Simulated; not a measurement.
# SrTiO3/BaTiO3: band offsets and transmission through a thin layer

Is the second crystal in SrTiO3/BaTiO3 a barrier for electrons, for holes, or both? The lead is SrTiO3 perovskite(001) and the layer set into it BaTiO3 perovskite(001), on a common net of side 4.03 Å (+2.3 % and +0.0 % against typed lattice constants near PBE's). Layer spacings come from each crystal relaxed along the normal on that net, and the joins take the mean spacing. The first steps treat the bulk crystals alone.

Method: PBE DFT, plane waves, PAW files, in the first sound run; inputs show where later runs differ.

Most raw output is cut from this account.

## Step 1: Set-up

Symmetry: Pm-3m, No. 221, cubic system. The conventional cell has a = 4.030 Å, b = 4.030 Å, c = 4.030 Å, α = 90.00°, β = 90.00°, γ = 90.00°. Nearest to O lie 2 Ti at 2.02 Å and 4 Ba at 2.85 Å. Nearest to Ba lie 12 O at 2.85 Å. Nearest to Ti lie 6 O at 2.02 Å. Farther neighbours and most contacts between anions are not listed.

## Step 2: Relaxing along the normal, strain 0, crystal BaTiO3 perovskite(001)

The crystal is held to the common net and relaxed along the normal.

The input, input.yaml:

```yaml
crystal:
  lattice:
    - [4.03, 0.0, 0.0]
    - [0.0, 4.03, 0.0]
    - [0.0, 0.0, 4.03]
  atoms:
    - { symbol: O, position: [0.5, 0.5, 0.0] }
    - { symbol: Ba, position: [0.0, 0.0, 0.0] }
    - { symbol: O, position: [0.5, 0.0, 0.5] }
    - { symbol: O, position: [0.0, 0.5, 0.5] }
    - { symbol: Ti, position: [0.5, 0.5, 0.5] }
kpoints:
  mp_grid: { grid: [6, 6, 6] }
scf:
  occupations: { method: fixed }
  max_iter: 120
hamiltonian:
  xc: pbe
output: {}
relax:
  f_tol: 0.01
  max_steps: 40
  cell: { fix: [a, b, angles] }
```

Command:

```bash
> dft run input.yaml --threads 8 --pin off --max-ram 20480MiB --backend cpu --events-out ev --progress --plain --runs-dir out
```

It took 3.9 s on 8 threads of Intel Xeon at 2.70GHz, shared host; peak memory 0.52 GiB.

Step by step:

```
step  energy less that of the first step (eV)  largest force component (eV/Å)  pressure (GPa)  volume (Å³)
   1                                   0.0000                          0.0000           -1.28        65.45
   2                                  -0.0017                          0.0000           -0.80        65.26
   3                                  -0.0022                          0.0000           -0.54        65.16
  4*                                  -0.0014                          0.0000           -0.56        65.16
```

Relaxation steps marked * repeat the geometry before them on a plane-wave basis chosen anew for their cell, so energy and pressure can jump there.

```
     cell as run  before  after  change
           a (Å)   4.030  4.030  +0.0 %
           b (Å)   4.030  4.030  +0.0 %
           c (Å)   4.030  4.012  -0.4 %
volume (Å³/atom)   13.09  13.03  -0.4 %
```

Final coordinates:

```xyz
5
Lattice="4.0300 0.0000 0.0000 0.0000 4.0300 0.0000 0.0000 0.0000 4.0119" Properties=species:S:1:pos:R:3 pbc="T T T"
O     2.0150    2.0150    0.0000
Ba    0.0000    0.0000    0.0000
O     2.0150    0.0000    2.0060
O     0.0000    2.0150    2.0060
Ti    2.0150    2.0150    2.0060
```

Numbers from this step:

```
free energy  : -10159.5649 eV
Fermi energy : 10.08 eV
pressure     : -0.5636 GPa
```

The cell shrank by 0.4 % in volume.

## Step 3: Band edges, strain 0, crystal BaTiO3 perovskite(001)

The band edges of this cell are searched, off the mesh as well.

input.yaml, as its differences from that of step 2:

```diff
@@ -4,3 +4,3 @@
     - [0.0, 4.03, 0.0]
-    - [0.0, 0.0, 4.03]
+    - [0.0, 0.0, 4.0119476367]
   atoms:
@@ -13,2 +13,3 @@
   mp_grid: { grid: [6, 6, 6] }
+  band_path: { path: [VBM, CBM], npoints: 24 }
 scf:
@@ -18,6 +19,7 @@
   xc: pbe
-output: {}
-relax:
-  f_tol: 0.01
-  max_steps: 40
-  cell: { fix: [a, b, angles] }
+output:
+  eigenvalues: true
+checkpoint:
+  write: BaTiO3.run
+  compress: false
+  write_wavefunctions: false
```

Elapsed: 6.7 s, on 8 threads; peak memory 0.47 GiB.

This step gave:

* free energy: -10159.5655 eV
* gap on the k-mesh: 1.767 eV
* gap on path: 1.767 eV, by band count; negative where bands overlap
* edge places on path: 0, 1.352 1/A along the path

Electronic bands along the path, in eV, zero at the Fermi level (highest filled level under fixed occupations); v1 is the highest filled band, c1 the lowest empty one:

```
  point     v4     v3     v2     v1    c1    c2    c3    c4
    VBM  -2.32  -0.01   0.00   0.00  4.09  4.11  4.11  6.74
halfway  -2.27  -0.69  -0.67  -0.57  3.12  3.14  3.15  5.77
    CBM  -1.08  -0.13  -0.13  -0.12  1.77  1.77  1.77  3.84
```

The searched edges give 1.77 eV, as on the mesh.

## Step 4: Relaxing along the normal, strain 0.0228, crystal SrTiO3 perovskite(001)

System of this step: SrTiO3. The structure is tetragonal, space group P4/mmm (No. 123). The conventional cell has a = 4.030 Å, b = 4.030 Å, c = 3.877 Å, α = 90.00°, β = 90.00°, γ = 90.00°. Nearest to O lie 2 Ti at 1.94 Å and 4 Sr at 2.85 Å. Nearest to Sr lie 12 O at 2.80 to 2.85 Å. Nearest to O lie 2 Ti at 2.02 Å and 4 Sr at 2.80 Å. Ti has 6 O at 1.94 to 2.02 Å nearest. Farther neighbours and most contacts between anions are not listed.

The input, input.yaml:

```yaml
crystal:
  lattice:
    - [4.03, 0.0, 0.0]
    - [0.0, 4.03, 0.0]
    - [0.0, 0.0, 3.877]
  atoms:
    - { symbol: O, position: [0.5, 0.5, 0.0] }
    - { symbol: Sr, position: [0.0, 0.0, 0.0] }
    - { symbol: O, position: [0.5, 0.0, 0.5] }
    - { symbol: O, position: [0.0, 0.5, 0.5] }
    - { symbol: Ti, position: [0.5, 0.5, 0.5] }
kpoints:
  mp_grid: { grid: [6, 6, 6] }
scf:
  occupations: { method: fixed }
  max_iter: 120
hamiltonian:
  xc: pbe
output: {}
relax:
  f_tol: 0.01
  max_steps: 40
  cell: { fix: [a, b, angles] }
```

It took 3.5 s on 8 threads; peak memory 0.5 GiB; 17 s of CPU time.

Step by step:

```
step  energy less that of the first step (eV)  largest force component (eV/Å)  pressure (GPa)  volume (Å³)
   1                                   0.0000                          0.0000           -4.68        62.97
   2                                   0.0001                          0.0000           -4.82        63.02
   3                                   0.0002                          0.0000           -4.91        63.05
  4*                                  -0.0002                          0.0000           -4.90        63.05
```

Relaxation steps marked * repeat the geometry before them on a plane-wave basis chosen anew for their cell, so energy and pressure can jump there.

The run keeps the 16 symmetry operations that it works with, so distortions that break them were not tested.

```
conventional cell, symmetrised  before  after  change
                         a (Å)   4.030  4.030  +0.0 %
                         b (Å)   4.030  4.030  +0.0 %
                         c (Å)   3.877  3.882  +0.1 %
              volume (Å³/atom)   12.59  12.61  +0.1 %
```

Final coordinates:

```cif
data_structure
_symmetry_space_group_name_H-M 'P 1'
_symmetry_Int_Tables_number 1
_cell_length_a 4.0300
_cell_length_b 4.0300
_cell_length_c 3.8822
_cell_angle_alpha 90.000
_cell_angle_beta 90.000
_cell_angle_gamma 90.000
_cell_volume 63.05
loop_
_atom_site_label
_atom_site_type_symbol
_atom_site_fract_x
_atom_site_fract_y
_atom_site_fract_z
_atom_site_occupancy
O1 O 0.50000 0.50000 0.00000 1
Sr2 Sr 0.00000 0.00000 0.00000 1
O3 O 0.50000 0.00000 0.50000 1
O4 O 0.00000 0.50000 0.50000 1
Ti5 Ti 0.50000 0.50000 0.50000 1
```

This step gave:

| Item | Value |
| --- | --- |
| free energy | -7754.4170 eV |
| Fermi energy | 9.228 eV |
| pressure | -4.901 GPa |

The cell grew by 0.1 % in volume.

## Step 5: The bulk crystal and its band edges, strain 0.0228, crystal SrTiO3 perovskite(001)

The band edges of the next crystal.

input.yaml, as its differences from that of step 4:

```diff
@@ -4,3 +4,3 @@
     - [0.0, 4.03, 0.0]
-    - [0.0, 0.0, 3.877]
+    - [0.0, 0.0, 3.8821634997]
   atoms:
@@ -13,2 +13,3 @@
   mp_grid: { grid: [6, 6, 6] }
+  band_path: { path: [VBM, CBM], npoints: 24 }
 scf:
@@ -18,6 +19,7 @@
   xc: pbe
-output: {}
-relax:
-  f_tol: 0.01
-  max_steps: 40
-  cell: { fix: [a, b, angles] }
+output:
+  eigenvalues: true
+checkpoint:
+  write: SrTiO3.run
+  compress: false
+  write_wavefunctions: false
```

It took 4.2 s on 8 threads; peak memory 0.45 GiB.

Numbers from this step:

| Quantity | Value |
| --- | --- |
| free energy | -7754.4176 eV |
| gap on the k-mesh | 1.723 eV |
| gap on path | 1.723 eV, by band count; negative where bands overlap |
| edge places on path | 0, 1.368 1/A along the path |

The electronic bands at the labelled points (eV, zero at the Fermi level (highest filled level under fixed occupations); v1 is the highest filled band, c1 the lowest empty one):

```
  point     v4     v3     v2     v1    c1    c2    c3    c4
    VBM  -3.38  -0.07   0.00   0.00  4.00  4.20  4.20  6.63
halfway  -2.68  -0.92  -0.85  -0.58  3.06  3.20  3.21  5.73
    CBM  -1.00  -0.40  -0.40  -0.37  1.72  1.78  1.78  3.80
```

The searched edges give 1.72 eV, as on the mesh.

## Step 6: Transmission through the layer, stack SrTiO3 10 / BaTiO3 2, barrier thickness 3.98 Å

This step: PBE DFT, plane waves, PAW files; ballistic transmission by layer matching, the first crystal as both leads.

System of this step: SrTiO3 (10) / BaTiO3 (2). The cell holds 30 atoms: 18 O, 5 Sr, 6 Ti and 1 Ba. Cell: a = 4.030 Å, b = 4.030 Å, c = 23.423 Å, α = 90.0°, β = 90.0°, γ = 90.0°. Regions: 0: SrTiO3, 25 atoms (15 O, 5 Sr and 5 Ti); 1: BaTiO3, 5 atoms (3 O, 1 Ba and 1 Ti). The structure's axis is c.

The layer is set into the first crystal, whose middle serves as both leads. T(E) is solved over a window about the lead's gap, at the wavevectors (0, 0) and (0.5, 0.5).

The input, input.yaml:

```yaml
crystal:
  lattice:
    - [4.03, 0.0, 0.0]
    - [0.0, 4.03, 0.0]
    - [0.0, 0.0, 23.4227651352]
  atoms:
    - { symbol: O, position: [0.5, 0.5, 0.0] }
    - { symbol: Sr, position: [0.0, 0.0, 0.0] }
    - { symbol: O, position: [0.5, 0.0, 0.0828715883] }
    - { symbol: O, position: [0.0, 0.5, 0.0828715883] }
    - { symbol: Ti, position: [0.5, 0.5, 0.0828715883] }
    - { symbol: O, position: [0.5, 0.5, 0.1657431767] }
    - { symbol: Sr, position: [0.0, 0.0, 0.1657431767] }
    - { symbol: O, position: [0.5, 0.0, 0.248614765] }
[... 18 atom lines left out ...]
    - { symbol: Ba, position: [0.0, 0.0, 0.8301011183] }
    - { symbol: O, position: [0.5, 0.0, 0.9157431767] }
    - { symbol: O, position: [0.0, 0.5, 0.9157431767] }
    - { symbol: Ti, position: [0.5, 0.5, 0.9157431767] }
kpoints:
  mp_grid: { grid: [6, 6, 1] }
scf:
  occupations: { method: fixed }
  max_iter: 120
hamiltonian:
  xc: pbe
output:
  eigenvalues: true
  transmission:
    leads: [[10, 15]]
    kpoints: [[0.0, 0.0], [0.5, 0.5]]
    e_range: [-1.5, 3.7]
    de: 0.07
  write_potential: true
  write_density: true
  volumetric_format: npy
```

Elapsed: 25 s, on 8 threads; peak memory 2.2 GiB; 2.9 min of CPU time.

Numbers from this step:

* free energy: -48931.6454 eV
* Fermi energy: 9.377 eV
* gap on the k-mesh: 1.719 eV
* potential step in the lower lead: 2.5 meV
* slowest decay in the lead, at its filling level: 0.2447 Å⁻¹

One spin. Transmission, mean over the listed wavevectors against energy, zero at the highest filled level on the SCF mesh:

energy (eV), transmission, mean over the listed wavevectors and a bar:
```
    -1.50       2.05 ###########################
    -1.36       2.16 ############################
    -1.22       2.29 ##############################
    -1.15       2.30 ##############################
    -1.08       1.41 ##################
    -0.94       1.23 ################
    -0.80       1.36 ##################
    -0.66       2.24 #############################
    -0.52       2.14 ############################
    -0.38       1.37 ##################
    -0.24       0.98 #############
    -0.10       1.23 ################
    -0.03       0.85 ###########
     0.04       0.00 
     0.18       0.00 
     0.32       0.00 
     0.46       0.00 
     0.60       0.00 
     0.74       0.00 
     0.88       0.00 
     1.02       0.00 
     1.16       0.00 
     1.30       0.00 
     1.44       0.00 
     1.58       0.00 
     1.72       0.00 
     1.86       1.09 ##############
     2.00       0.98 #############
     2.14       0.98 #############
     2.28       0.98 #############
     2.42       0.98 #############
     2.56       0.97 #############
     2.70       0.97 #############
     2.84       0.95 ############
     2.98       0.94 ############
     3.12       0.91 ############
     3.26       0.87 ###########
     3.40       0.80 ##########
     3.47       1.57 #####################
     3.54       1.55 ####################
     3.68       1.24 ################
```

Lower lead, k parallel (0, 0); values up to 1.5 1/Å, a degenerate pair printed once or twice; energies at which all values exceed this have no row. The Im kz of the slowest decaying states by energy, zero at the highest filled level on the SCF mesh:

```
energy (eV)  decay 1 (Å⁻¹)  decay 2 (Å⁻¹)  decay 3 (Å⁻¹)  decay 4 (Å⁻¹)
    -1.5000          0.391          0.887           1.07           1.34
    -1.2200          0.425          0.719          0.871           1.31
    -1.0100          0.137          0.446          0.531          0.859
    -0.7300          0.249          0.259          0.469          0.843
    -0.5200          0.317          0.349          0.484          0.830
    -0.2400         0.0946          0.177          0.377          0.480
    -0.0300          0.150          0.229          0.408          0.508
     0.2500          0.194          0.254          0.439          0.517
     0.5300          0.223          0.258          0.462          0.523
     0.7400          0.238          0.252          0.474          0.525
     1.0200          0.234          0.254          0.486          0.527
     1.2300          0.210          0.262          0.493          0.526
     1.5100          0.158          0.269          0.497          0.523
     1.7200         0.0843          0.158          0.272          0.499
     2.0000          0.272          0.345          0.498          0.512
     2.2800          0.268          0.493          0.502          0.578
     2.4900          0.263          0.489          0.493          0.601
     2.7700          0.252          0.479          0.479          0.573
     2.9800          0.240          0.466          0.471          0.551
     3.2600          0.218          0.447          0.456          0.520
     3.4700          0.195          0.430          0.443          0.495
```

Lower lead, k parallel (0, 0). Table of Re kz of states that move upwards by energy, zero at the highest filled level on the SCF mesh:

```
energy (eV)  channel 1 (Å⁻¹)  channel 2 (Å⁻¹)  channel 3 (Å⁻¹)  channel 4 (Å⁻¹)
    -1.5000           -0.444           -0.382           -0.275           -0.275
    -1.2200           -0.308           -0.265           -0.132           -0.132
    -1.0100           -0.254          -0.0675                -                -
    -0.7300           -0.650           -0.650           -0.180                -
    -0.5200           -0.253           -0.253           -0.113                -
    -0.2400                -                -                -                -
    -0.0300                -                -                -                -
     0.2500                -                -                -                -
     0.5300                -                -                -                -
     0.7400                -                -                -                -
     1.0200                -                -                -                -
     1.2300                -                -                -                -
     1.5100                -                -                -                -
     1.7200                -                -                -                -
     2.0000            0.149            0.149                -                -
     2.2800            0.241            0.241                -                -
     2.4900            0.301            0.301                -                -
     2.7700            0.377            0.377                -                -
     2.9800            0.436            0.436                -                -
     3.2600            0.521            0.521                -                -
     3.4700            0.598            0.598                -                -
```

Lower lead, k parallel (0.5, 0.5); values up to 1.5 1/Å, a degenerate pair printed once or twice; energies at which all values exceed this have no row. Table of Im kz of the slowest decaying states by energy, zero at the highest filled level on the SCF mesh:

```
energy (eV)  decay 1 (Å⁻¹)  decay 2 (Å⁻¹)  decay 3 (Å⁻¹)  decay 4 (Å⁻¹)
      -1.50          0.129          0.602           1.05           1.13
      -1.29          0.173          0.624           1.05           1.07
      -1.08          0.205          0.644           1.01           1.05
      -0.87          0.230          0.661          0.933           1.05
      -0.66          0.250          0.678          0.836           1.05
      -0.45          0.267          0.693          0.699           1.05
      -0.24          0.281          0.436          0.706           1.05
      -0.03          0.242          0.293          0.719           1.04
       0.18          0.199          0.303          0.606          0.731
       0.39          0.295          0.312          0.735          0.741
       0.60          0.318          0.364          0.751          0.812
       0.81          0.324          0.419          0.760          0.864
       1.02          0.328          0.464          0.769          0.903
       1.16          0.330          0.491          0.774          0.923
       1.37          0.332          0.527          0.781          0.947
       1.58          0.333          0.558          0.787          0.923
       1.79          0.332          0.584          0.793          0.898
       2.00          0.331          0.606          0.798          0.871
       2.21          0.328          0.625          0.803          0.843
       2.42          0.324          0.640          0.706          0.807
       2.63          0.319          0.607          0.651          0.810
       2.84          0.313          0.512          0.660          0.778
       3.05          0.305          0.407          0.667          0.722
       3.26          0.268          0.296          0.653          0.671
       3.47          0.285          0.557          0.673          0.826
       3.68          0.272          0.392          0.674          0.831
```

At the listed wavevectors the lead's channels close after -0.03 eV and open again at +1.79 eV (grid energies). At +1.99 eV, 0.2 eV over the upper of these grid energies, the mean transmission is 0.97, and at -0.23 eV it is 0.98. In the worse lead the potential repeats within 2.5 meV, which the program lets pass.

(Continued in part 2 of 3.)

[Logs are printed without paths, hosts, clocks, repeated set-up lines and the standing remarks that a program may print on its own settings, such as how far it seeks lower states.]

[Hosts, paths, dates, database ids (printed as entryN), source tags and the programs' standing remarks are cut or masked in the printed files.]
